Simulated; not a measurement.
**ZrOs (element-swapped structure): how the settings move a single-point run**

How sensitive is a single-point run of ZrOs (element-swapped structure) to its settings? A reference run comes first, then four runs with altered input.

Computed with an electronic-structure code (reference: DFT r2SCAN, plane waves, PAW, scalar-relativistic, no spin polarisation, unless a step's input says otherwise).

**1. The system as given**

Symmetry: Fm-3m, No. 225, cubic system. Conventional cell: a = 4.976 Å, b = 4.976 Å, c = 4.976 Å, α = 90.00°, β = 90.00°, γ = 90.00°. Zr (site symmetry m-3m) has 6 Os at 2.49 Å as nearest neighbours. Around Os (site symmetry m-3m) lie 6 Zr at 2.49 Å.

Structure file:

```xyz
2
Lattice="0.0000 2.4879 2.4879 2.4879 0.0000 2.4879 2.4879 2.4879 0.0000" Properties=species:S:1:pos:R:3 pbc="T T T"
Zr    0.0000    0.0000    0.0000
Os    2.4879    2.4879    2.4879
```

**2. The reference run**

input.yaml

```yaml
crystal:
  lattice:
    - [0.0, 2.48785108, 2.48785108]
    - [2.48785108, 0.0, 2.48785108]
    - [2.48785108, 2.48785108, 0.0]
  atoms:
    - { symbol: Zr, position: [0.0, 0.0, 0.0] }
    - { symbol: Os, position: [0.5, 0.5, 0.5] }
  symmetry: { tolerance: 0.0003 }
kpoints:
  mp_grid: { grid: [6, 6, 6], shift: [0, 0, 0] }
magnetization:
  spin_polarized: false
scf:
  occupations: { method: fermi_dirac }
hamiltonian:
  pseudopotentials: { kind: paw }
  xc: r2scan
basis:
  ecutwfc: 500
output:
  forces: true
  stress: true
  eigenvalues: true
  write_density: true
  write_potential: true
  elf: true
  volumetric_format: npy
```

On the command line:

```sh
dft run input.yaml --threads 1 --pin off --max-ram 2560MiB --backend cpu --events-out ev --progress --plain --runs-dir out
```

The program printed:

```text
Warning: RAYON_NUM_THREADS=1 ignored (pool sized by the plan → 1); use --threads N
Engine: dft, aarch64-unknown-linux-gnu
Pseudopotentials: kind: paw
Pseudopotential: Zr, paw, valence charge 12, recommended cutoff 500 eV (meta_gga), Zr.paw
Pseudopotential: Os, paw, valence charge 16, recommended cutoff 500 eV (meta_gga), Os.paw
Functional definition: r2SCAN
  parameter k0 = 0.174
  parameter k1 = 0.065
  parameter a1 = 4.9479
  exchange = r2scan_x(k0 = k0, k1 = k1, a1 = a1)
  correlation = r2scan_c
Crystal: 2 atoms, lattice volume = 30.797 Å³
Basis set: ecut = 500 eV, 749 PW (Γ), exchange–correlation on 108×108×108 points (64 copies of the dense FFT grid, shifted against one another)
Bands: 18, of which v1, the nominal top of the filled ones, is band 14 counted from 1 (13 counted from 0)
Symmetry: 48 space group operations
Space group: Fm-3m (ITA 225), of the structure as read, at distance tolerance 9.4e-4 Å
k-points: 16 of 216
Non-local potential: Zr, projectors of the file, l = 0: 3, l = 1: 2, l = 2: 2, l = 3: 2
Non-local potential: Os, projectors of the file, l = 0: 3, l = 1: 2, l = 2: 2, l = 3: 1
PAW form: soft (Blöchl's): semilocal exchange-correlation on the pseudo side does not see the compensation charge
PAW frozen core: Zr, regenerated for the run's functional (the file was generated under x = pbe(κ = 0.804, μ = 0.2195149727645171), c = pbe(β = 0.06672455060314922))
PAW frozen core: Os, regenerated for the run's functional (the file was generated under x = pbe(κ = 0.804, μ = 0.2195149727645171), c = pbe(β = 0.06672455060314922))
PAW one-centre angular grid: Zr, 590 points (default); XC on 160 Gauss nodes
PAW one-centre angular grid: Os, 590 points (default); XC on 160 Gauss nodes
Initial density: superposition of atomic densities (neutral atoms: chi_scale 0, normalization atom), corrected by the library's trained network
Initial wavefunctions: pseudopotential atomic-orbital guess
Functional: x = r2scan, c = r2scan; τ floored in thin density (d = 2e-4 eV/Å³)
SCF iter   1: F=—  HF=-15590.518990 eV  |F-HF|=—  |Δ(HF+E_count)|=         —  Δρ=2.37e-2  dr2=2.49e-1  dr2_τ=1.22e-1  ethr=1.77e-3  ⟨swp⟩=4.7  Hψ=1204  notcnv=0
preconditioner: auto → Kerker (q_TF=auto, 2.685 Å⁻¹)  [metal: Δε(μ)=0.156 eV  Ē_g=14.521 eV  σ=0.100 eV  W_gap=0.37  n_scr=14 (ndim 8)  ℏωp=28.4 eV  f_vac=0.000  D(μ)=0.96/eV (n_scr^D=8)]
SCF iter   2: F=—  HF=-15590.595144 eV  |F-HF|=—  |Δ(HF+E_count)|=   7.62e-2  Δρ=6.13e-3  dr2=6.36e-3  dr2_τ=1.35e-2  ethr=8.88e-4  ⟨swp⟩=2.0  Hψ=483  notcnv=0
SCF iter   3: F=—  HF=-15590.600277 eV  |F-HF|=—  |Δ(HF+E_count)|=   5.13e-3  Δρ=2.93e-3  dr2=1.08e-3  dr2_τ=1.19e-4  ethr=2.27e-5  ⟨swp⟩=2.4  Hψ=477  notcnv=0
SCF iter   4: F=—  HF=-15590.601091 eV  |F-HF|=—  |Δ(HF+E_count)|=   8.14e-4  Δρ=5.49e-4  dr2=1.02e-4  dr2_τ=1.92e-5  ethr=3.86e-6  ⟨swp⟩=2.2  Hψ=498  notcnv=0
SCF iter   5: F=—  HF=-15590.601097 eV  |F-HF|=—  |Δ(HF+E_count)|=   5.92e-6  Δρ=1.70e-4  dr2=1.34e-5  dr2_τ=1.78e-6  ethr=3.65e-7  ⟨swp⟩=2.1  Hψ=386  notcnv=0
SCF iter   6: F=—  HF=-15590.601084 eV  |F-HF|=—  |Δ(HF+E_count)|=   1.28e-5  Δρ=4.85e-5  dr2=1.07e-6  dr2_τ=2.80e-8  ethr=4.78e-8  ⟨swp⟩=2.3  Hψ=369  notcnv=0
SCF iter   7: F=-15590.601084 eV  HF=-15590.601084 eV  |F-HF|=2.48e-8  |Δ(HF+E_count)|=   2.00e-8  Δρ=1.19e-5  dr2=6.01e-8  dr2_τ=2.64e-9  ethr=3.57e-10  ⟨swp⟩=9.1  Hψ=1875  notcnv=0
SCF 1 converged in 7 iterations: F = -15590.601084 eV  dr2 = 6.01e-8
SCF converged after 7 iterations
Free energy (F): -15590.601084 eV
Harris-Foulkes:  -15590.601084 eV  (|F-HF|=2.48e-8)
Internal energy: -15590.563543 eV  (E = F + TS)
E sigma→0 (E₀):  -15590.582314 eV
Entropy (-TS):   -0.037541 eV (-18.771 meV/atom)
Fermi energy:    22.018540 eV
--- Per-component energies (eV) ---
  E_band       = -128.850306
  E_kinetic    = 921.714443
  E_local      = -1485.977148  (includes V_loc(G=0)·N_el)
  E_nonlocal   = 82.841324
  E_hartree    = 579.235020
  E_xc         = -415.445992
  E_vxc        = -535.889028  (∫ρ·V_xc dr)
  E_paw        = -12013.163503  (= ΣΔE_a)
  E_vpaw       = -301.914172  (= ΣTr[D̂ρ^β])
  E_aug_tail   = -0.000144  (compensation charges beyond the density's cutoff)
  E_vtau       = 31.912689  (kinetic-family band-sum trace: ∫τ·v_τ [+ j·A + Jᵃ·Aᵃ] dr)
  E_ewald      = -3259.217789
  E_core_change = -0.549754  (= ΣΔE_core)
  E_smearing   = -0.037541  (= −TS)
  E_closure    = -0.000000  (closes the sum)
  Σ components = -15590.601084   (vs F -15590.601084, Δ=0.00e0)
--- Forces (eV/Å), atoms counted from 1 ---
  atom   1  Zr    -0.00000000     0.00000000     0.00000000
  atom   2  Os     0.00000000    -0.00000000    -0.00000000
  max |Σ_I F_I| component: 5.82e-29 eV/Å
--- Stress (GPa, compression-positive) ---
       63.646377      -0.000000       0.000000
       -0.000000      63.646377       0.000000
        0.000000      -0.000000      63.646377
  P = ⅓ Tr σ = 63.6464 GPa (636.464 kbar)
--- Band table (eV; the first three rows and the last of 16) ---
  k-point 0: bands = ["-64.7108", "-27.5255", "-23.7979", "-23.7979", "-23.7979", "-4.8355", "-4.8355", "-4.8355", "14.3715", "17.0795", "17.0795", "17.4666", "17.4666", "17.4666", "28.8859", "28.8859", "28.8859", "29.7437"]
  k-point 1: bands = ["-64.7100", "-27.5547", "-23.7991", "-23.7991", "-23.7580", "-5.0028", "-4.9021", "-4.9021", "15.2346", "17.5119", "17.6981", "17.6981", "17.9798", "17.9798", "27.4427", "27.9898", "27.9898", "30.0741"]
  k-point 2: bands = ["-64.7082", "-27.6114", "-23.8012", "-23.8012", "-23.6797", "-5.3217", "-5.0324", "-5.0324", "17.2966", "17.9172", "19.2892", "19.2892", "19.4662", "19.4662", "24.8810", "25.3028", "25.3028", "27.2119"]
  k-point 15: bands = ["-64.7063", "-27.5073", "-23.8888", "-23.8578", "-23.7681", "-5.1300", "-5.1188", "-5.0166", "16.5065", "18.2800", "19.1443", "19.2671", "20.0856", "22.0225", "24.6962", "25.6272", "26.7445", "27.0593"]
```

Wall time 2.2 s (1 thread of Arm Neoverse V2, shared host); peak memory 0.36 GiB.

**3. Changing settings: mp_grid.shift [0.5, 0.5, 0.5], eigensolver.kind davidson, basis.precision f64**

input.yaml: that of step 2 with these lines changed.

```diff
@@ -10,3 +10,3 @@
 kpoints:
-  mp_grid: { grid: [6, 6, 6], shift: [0, 0, 0] }
+  mp_grid: { grid: [6, 6, 6], shift: [0.5, 0.5, 0.5] }
 magnetization:
@@ -15,2 +15,3 @@
   occupations: { method: fermi_dirac }
+  eigensolver: { kind: davidson }
 hamiltonian:
@@ -20,2 +21,3 @@
   ecutwfc: 500
+  precision: f64
 output:
```

On the command line:

```sh
dft run input.yaml --threads 1 --pin off --max-ram 2560MiB --backend cpu --events-out ev --progress --plain --runs-dir out
```

The program printed:

```text
Warning: crystal.symmetry: narrowed to the stabiliser of the k-point mesh — unitary ops 48 → 12; excluded 36 operations that carry a point of the 6×6×6 mesh (shift [0.5, 0.5, 0.5]) off the mesh (the run samples exactly the mesh kpoints.mp_grid names, as under crystal.symmetry.detect: false, and its converged state has the mesh's symmetry, not the crystal's; ε∞, the Born charges and the force constants of a linear response (`dielectric:` by the response, `phonons.method: dfpt`) are averaged over those of the crystal's operations that the state keeps within a tolerance, where `mesh_tensors`, `unaveraged_element` or `gamma_mean_max_change_ev_ang2` stands beside them; a row that `dielectric.field_direction` solves alone is averaged likewise, with nothing beside; a Γ-centred mesh of equal divisions is mapped onto itself by every operation and keeps the whole group, as does a half-shifted one under kpoints.further_shifts: images)
Warning: RAYON_NUM_THREADS=1 ignored (pool sized by the plan → 1); use --threads N
[... 10 set-up lines as earlier in the session ...]
Crystal: 2 atoms, lattice volume = 30.797 Å³
Basis set: ecut = 500 eV, 749 PW (Γ), exchange–correlation on 108×108×108 points (64 copies of the dense FFT grid, shifted against one another)
Bands: 18, of which v1, the nominal top of the filled ones, is band 14 counted from 1 (13 counted from 0)
Symmetry: 12 space group operations
k-points: 28 of 216
[... 10 set-up lines as earlier in the session ...]
SCF iter   1: F=—  HF=-15590.517517 eV  |F-HF|=—  |Δ(HF+E_count)|=         —  Δρ=2.34e-2  dr2=2.36e-1  dr2_τ=1.21e-1  ethr=1.77e-3  ⟨swp⟩=5.1  Hψ=1988  notcnv=0
preconditioner: auto → Kerker (q_TF=auto, 2.685 Å⁻¹)  [metal: Δε(μ)=0.222 eV  Ē_g=14.509 eV  σ=0.100 eV  W_gap=0.48  n_scr=14 (ndim 8)  ℏωp=28.4 eV  f_vac=0.000  D(μ)=1.08/eV (n_scr^D=8)]
iter 2 solved again at ethr=1.39e-5 eV; its pass at ethr=8.44e-4 eV (dr2=3.88e-3 eV) is discarded
SCF iter   2: F=—  HF=-15590.597720 eV  |F-HF|=—  |Δ(HF+E_count)|=   8.02e-2  Δρ=5.81e-3  dr2=3.56e-3  dr2_τ=1.47e-2  ethr=1.39e-5  ⟨swp⟩=3.2  Hψ=2169  notcnv=0
SCF iter   3: F=—  HF=-15590.603461 eV  |F-HF|=—  |Δ(HF+E_count)|=   5.74e-3  Δρ=3.27e-3  dr2=1.23e-3  dr2_τ=1.06e-4  ethr=1.27e-5  ⟨swp⟩=2.2  Hψ=915  notcnv=0
SCF iter   4: F=—  HF=-15590.604447 eV  |F-HF|=—  |Δ(HF+E_count)|=   9.86e-4  Δρ=5.96e-4  dr2=1.41e-4  dr2_τ=1.58e-5  ethr=4.39e-6  ⟨swp⟩=3.2  Hψ=1146  notcnv=0
SCF iter   5: F=—  HF=-15590.604441 eV  |F-HF|=—  |Δ(HF+E_count)|=   6.51e-6  Δρ=1.75e-4  dr2=1.31e-5  dr2_τ=1.61e-6  ethr=5.04e-7  ⟨swp⟩=3.0  Hψ=1006  notcnv=0
SCF iter   6: F=—  HF=-15590.604442 eV  |F-HF|=—  |Δ(HF+E_count)|=   6.26e-7  Δρ=8.18e-5  dr2=3.39e-6  dr2_τ=1.51e-7  ethr=4.69e-8  ⟨swp⟩=2.0  Hψ=907  notcnv=0
SCF iter   7: F=-15590.604441 eV  HF=-15590.604441 eV  |F-HF|=4.51e-9  |Δ(HF+E_count)|=   2.20e-7  Δρ=7.42e-6  dr2=1.72e-8  dr2_τ=4.23e-9  ethr=1.21e-8  ⟨swp⟩=3.1  Hψ=989  notcnv=0
SCF 1 converged in 7 iterations: F = -15590.604441 eV  dr2 = 1.72e-8
  Residual-converged pass: ⟨swp⟩=7.1  Hψ=2486  notcnv=0  max |occ|·‖R‖ = 9.4e-9 eV (tolerance 1.0e-8 eV)  dr2=1.62e-8  dr2_τ=5.13e-9  dr2_onsite=2.18e-10  max |Δocc| = 4.4e-8
SCF converged after 7 iterations
Free energy (F): -15590.604441 eV
Harris-Foulkes:  -15590.604441 eV  (|F-HF|=4.51e-9)
Internal energy: -15590.561254 eV  (E = F + TS)
E sigma→0 (E₀):  -15590.582848 eV
Entropy (-TS):   -0.043187 eV (-21.593 meV/atom)
Fermi energy:    21.937426 eV
--- Per-component energies (eV) ---
  E_band       = -129.327772
  E_kinetic    = 921.632902
  E_local      = -1485.346112  (includes V_loc(G=0)·N_el)
  E_nonlocal   = 82.740016
  E_hartree    = 578.730938
  E_xc         = -415.400004
  E_vxc        = -535.826670  (∫ρ·V_xc dr)
  E_paw        = -12013.151307  (= ΣΔE_a)
  E_vpaw       = -301.898601  (= ΣTr[D̂ρ^β])
  E_aug_tail   = -0.000144  (compensation charges beyond the density's cutoff)
  E_vtau       = 31.909272  (kinetic-family band-sum trace: ∫τ·v_τ [+ j·A + Jᵃ·Aᵃ] dr)
  E_ewald      = -3259.217789
  E_core_change = -0.549754  (= ΣΔE_core)
  E_smearing   = -0.043187  (= −TS)
  E_closure    = -0.000000  (closes the sum)
  Σ components = -15590.604441   (vs F -15590.604441, Δ=0.00e0)
--- Forces (eV/Å), atoms counted from 1 ---
  atom   1  Zr    -0.00000000     0.00000000    -0.00000000
  atom   2  Os     0.00000000     0.00000000     0.00000000
  max |Σ_I F_I| component: 2.89e-29 eV/Å
--- Stress (GPa, compression-positive) ---
       63.393773      -0.144238      -0.144238
       -0.144238      63.393773      -0.144238
       -0.144238      -0.144238      63.393773
  P = ⅓ Tr σ = 63.3938 GPa (633.938 kbar)
--- Band table (eV; the first three rows and the last of 28) ---
  k-point 0: bands = ["-64.7588", "-27.5227", "-23.8421", "-23.8421", "-23.8332", "-4.8653", "-4.8469", "-4.8469", "14.5887", "17.2221", "17.2221", "17.4543", "17.5797", "17.5797", "28.4432", "28.6543", "28.6543", "30.1925"]
  k-point 1: bands = ["-64.7577", "-27.5559", "-23.8539", "-23.8401", "-23.7826", "-5.0816", "-4.9472", "-4.8837", "15.6311", "17.4077", "17.8042", "18.0754", "18.2938", "18.5718", "26.5498", "27.3895", "27.8881", "28.4273"]
  k-point 2: bands = ["-64.7561", "-27.6039", "-23.8576", "-23.8435", "-23.7172", "-5.3534", "-5.0630", "-5.0132", "17.5613", "17.9293", "19.3124", "19.4089", "20.2128", "20.2915", "23.7818", "24.4970", "25.2643", "26.7009"]
  k-point 27: bands = ["-64.7553", "-27.5938", "-23.8737", "-23.8517", "-23.7282", "-5.3726", "-5.0845", "-5.0729", "17.9834", "18.4987", "19.5029", "20.2788", "21.2508", "21.3116", "22.4390", "23.3207", "24.8101", "26.2561"]
```

Run time: 3.6 s. Hardware: 1 thread of Arm Neoverse V2, shared host; peak memory 0.37 GiB.

Changing the k-point mesh, solver and arithmetic precision moves the energy by -1.7 meV/atom. The energy is not variational in the mesh, so the sign tells nothing. Of the settings changed, the mesh is the one that moves energies this far. Cost: 3.6 s against 2.2 s.

**4. Changed: lower_state_search standard**

input.yaml: that of step 2 with these lines changed.

```diff
@@ -15,2 +15,3 @@
   occupations: { method: fermi_dirac }
+  lower_state_search: standard
 hamiltonian:
```

On the command line:

```sh
dft run input.yaml --threads 1 --pin off --max-ram 2560MiB --backend cpu --events-out ev --progress --plain --runs-dir out
```

The program printed:

```text
Warning: RAYON_NUM_THREADS=1 ignored (pool sized by the plan → 1); use --threads N
[... 10 set-up lines as earlier in the session ...]
Crystal: 2 atoms, lattice volume = 30.797 Å³
Basis set: ecut = 500 eV, 749 PW (Γ), exchange–correlation on 108×108×108 points (64 copies of the dense FFT grid, shifted against one another)
Bands: 18, of which v1, the nominal top of the filled ones, is band 14 counted from 1 (13 counted from 0)
[... 2 set-up lines as earlier in the session ...]
k-points: 16 of 216
[... 10 set-up lines as earlier in the session ...]
SCF iter   1: F=-15590.439658 eV  HF=-15590.518990 eV  |F-HF|=7.93e-2  |Δ(HF+E_count)|=         —  Δρ=2.37e-2  dr2=2.49e-1  dr2_τ=1.22e-1  ethr=1.77e-3  ⟨swp⟩=4.7  Hψ=1268  notcnv=0
preconditioner: auto → Kerker (q_TF=auto, 2.685 Å⁻¹)  [metal: Δε(μ)=0.156 eV  Ē_g=14.521 eV  σ=0.100 eV  W_gap=0.37  n_scr=14 (ndim 8)  ℏωp=28.4 eV  f_vac=0.000  D(μ)=0.96/eV (n_scr^D=8)]
SCF iter   2: F=-15590.599220 eV  HF=-15590.595144 eV  |F-HF|=4.08e-3  |Δ(HF+E_count)|=   7.62e-2  Δρ=6.13e-3  dr2=6.36e-3  dr2_τ=1.35e-2  ethr=8.88e-4  ⟨swp⟩=2.0  Hψ=547  notcnv=0
SCF iter   3: F=-15590.600841 eV  HF=-15590.600277 eV  |F-HF|=5.64e-4  |Δ(HF+E_count)|=   5.13e-3  Δρ=2.93e-3  dr2=1.08e-3  dr2_τ=1.19e-4  ethr=2.27e-5  ⟨swp⟩=2.4  Hψ=541  notcnv=0
SCF iter   4: F=-15590.601024 eV  HF=-15590.601091 eV  |F-HF|=6.71e-5  |Δ(HF+E_count)|=   8.14e-4  Δρ=5.49e-4  dr2=1.02e-4  dr2_τ=1.92e-5  ethr=3.86e-6  ⟨swp⟩=2.2  Hψ=562  notcnv=0
SCF iter   5: F=-15590.601090 eV  HF=-15590.601097 eV  |F-HF|=7.43e-6  |Δ(HF+E_count)|=   5.92e-6  Δρ=1.70e-4  dr2=1.34e-5  dr2_τ=1.78e-6  ethr=3.65e-7  ⟨swp⟩=2.1  Hψ=450  notcnv=0
SCF iter   6: F=-15590.601084 eV  HF=-15590.601084 eV  |F-HF|=6.49e-7  |Δ(HF+E_count)|=   1.28e-5  Δρ=4.85e-5  dr2=1.07e-6  dr2_τ=2.80e-8  ethr=4.78e-8  ⟨swp⟩=2.3  Hψ=369  notcnv=0
SCF iter   7: F=-15590.601084 eV  HF=-15590.601084 eV  |F-HF|=2.48e-8  |Δ(HF+E_count)|=   2.00e-8  Δρ=1.19e-5  dr2=6.01e-8  dr2_τ=2.64e-9  ethr=3.57e-10  ⟨swp⟩=9.1  Hψ=1875  notcnv=0
SCF 1 converged in 7 iterations: F = -15590.601084 eV  dr2 = 6.01e-8
SCF converged after 7 iterations
Free energy (F): -15590.601084 eV
Harris-Foulkes:  -15590.601084 eV  (|F-HF|=2.48e-8)
Internal energy: -15590.563543 eV  (E = F + TS)
E sigma→0 (E₀):  -15590.582314 eV
Entropy (-TS):   -0.037541 eV (-18.771 meV/atom)
Fermi energy:    22.018540 eV
--- Per-component energies (eV) ---
  E_band       = -128.850306
  E_kinetic    = 921.714443
  E_local      = -1485.977148  (includes V_loc(G=0)·N_el)
  E_nonlocal   = 82.841324
  E_hartree    = 579.235020
  E_xc         = -415.445992
  E_vxc        = -535.889028  (∫ρ·V_xc dr)
  E_paw        = -12013.163503  (= ΣΔE_a)
  E_vpaw       = -301.914172  (= ΣTr[D̂ρ^β])
  E_aug_tail   = -0.000144  (compensation charges beyond the density's cutoff)
  E_vtau       = 31.912689  (kinetic-family band-sum trace: ∫τ·v_τ [+ j·A + Jᵃ·Aᵃ] dr)
  E_ewald      = -3259.217789
  E_core_change = -0.549754  (= ΣΔE_core)
  E_smearing   = -0.037541  (= −TS)
  E_closure    = -0.000000  (closes the sum)
  Σ components = -15590.601084   (vs F -15590.601084, Δ=0.00e0)
--- Forces (eV/Å), atoms counted from 1 ---
  atom   1  Zr    -0.00000000     0.00000000     0.00000000
  atom   2  Os     0.00000000    -0.00000000    -0.00000000
  max |Σ_I F_I| component: 5.82e-29 eV/Å
--- Stress (GPa, compression-positive) ---
       63.646377      -0.000000       0.000000
       -0.000000      63.646377       0.000000
        0.000000      -0.000000      63.646377
  P = ⅓ Tr σ = 63.6464 GPa (636.464 kbar)
--- Band table (eV; the first three rows and the last of 16) ---
  k-point 0: bands = ["-64.7108", "-27.5255", "-23.7979", "-23.7979", "-23.7979", "-4.8355", "-4.8355", "-4.8355", "14.3715", "17.0795", "17.0795", "17.4666", "17.4666", "17.4666", "28.8859", "28.8859", "28.8859", "29.7437"]
  k-point 1: bands = ["-64.7100", "-27.5547", "-23.7991", "-23.7991", "-23.7580", "-5.0028", "-4.9021", "-4.9021", "15.2346", "17.5119", "17.6981", "17.6981", "17.9798", "17.9798", "27.4427", "27.9898", "27.9898", "30.0741"]
  k-point 2: bands = ["-64.7082", "-27.6114", "-23.8012", "-23.8012", "-23.6797", "-5.3217", "-5.0324", "-5.0324", "17.2966", "17.9172", "19.2892", "19.2892", "19.4662", "19.4662", "24.8810", "25.3028", "25.3028", "27.2119"]
  k-point 15: bands = ["-64.7063", "-27.5073", "-23.8888", "-23.8578", "-23.7681", "-5.1300", "-5.1188", "-5.0166", "16.5065", "18.2800", "19.1443", "19.2671", "20.0856", "22.0225", "24.6962", "25.6272", "26.7445", "27.0593"]
```

Wall time 2.5 s (1 thread of Arm Neoverse V2, shared host); peak memory 0.36 GiB.

The changed input (search for lower states) leaves the energy the same to the digits printed.

[end of part 1 of 2]
